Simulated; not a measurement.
Computed with DFT PBE, scalar-relativistic, plane waves, PAW. All cells share a 420 eV cutoff and Γ-centred k meshes spaced about 0.3 Å⁻¹ or finer (0.25 for metals, 2π included). No spin polarisation.

Relaxed structures of Zn₂Sn₅N, with energies over the first row. Coordination counts Sn or Zn atoms around N (for each partner element, those within 1.25 times its shortest distance or 1.15 times the sum of covalent radii, where it is the nearest in units of that sum or under 1.3).

```tsv
#	form	sites	V (Å³/atom)	coordination	ΔE (meV/atom)
1	P-3m1	Zn 2d; Sn 2d, 1b, 2d; N 1a	21.8	N 6	0
2	P4/mmm	Zn 2f; Sn 2g, 2h, 1d; N 1a	23.4	N 4	81
```

A further structure, relaxed alike:

Space group I4/mmm (No. 139). a = 5.719 Å, b = 5.719 Å, c = 11.705 Å, α = 90.00°, β = 90.00°, γ = 90.00°
| atom | site | symmetry | x | y | z |
| --- | --- | --- | --- | --- | --- |
| Zn | 4c | mmm. | 0.0000 | 0.5000 | 0.0000 |
| Sn | 4e | 4mm | 0.0000 | 0.0000 | 0.1728 |
| Sn | 4d | -4m2 | 0.0000 | 0.5000 | 0.2500 |
| Sn | 2b | 4/mmm | 0.5000 | 0.5000 | 0.0000 |
| N | 2a | 4/mmm | 0.0000 | 0.0000 | 0.0000 |

Question: Where does it fall in the ranking, and at what energy?

Answer: It is the highest, 187 meV/atom above row 1, with space group I4/mmm (No. 139) and 23.9 Å³/atom. Counting Sn or Zn atoms around N, this cell has N 2 and row 1 has N 6. Zn is surrounded by 2 N at 2.86 Å and 4 Sn at 2.86–2.93 Å; Sn on a site of symmetry 4mm is surrounded by 1 N at 2.02 Å, 4 Sn at 3.00 Å and 4 Zn at 3.50 Å; Sn on a site of symmetry -4m2 is surrounded by 2 Zn at 2.93 Å and 4 Sn at 3.00 Å; N is surrounded by 2 Sn at 2.02 Å and 4 Zn at 2.86 Å; 1 more site not described.

Even the lowest cell shown lies +0.17 eV/atom against the elements' standard structures at this level. With atoms moved at random, row 2 (by 118 meV/atom) fell into a lower structure. Row 1 and the further cell had no clear such test and can be saddle points. Some types were kept out of the candidates beforehand, so the set may lack a known form.

Time and hardware: 3 of the runs behind this (PBE cell relaxation; inputs of 8 atoms) took 81 s to 6 min of wall time each, on one thread of Intel Xeon 6975P-C (Granite Rapids). Launch command: `dft run input.yaml --threads 1 --pin off --max-ram 2560MiB --backend cpu --events-out ev --progress --plain --runs-dir out`. The hosts were shared, and the program was a development build.
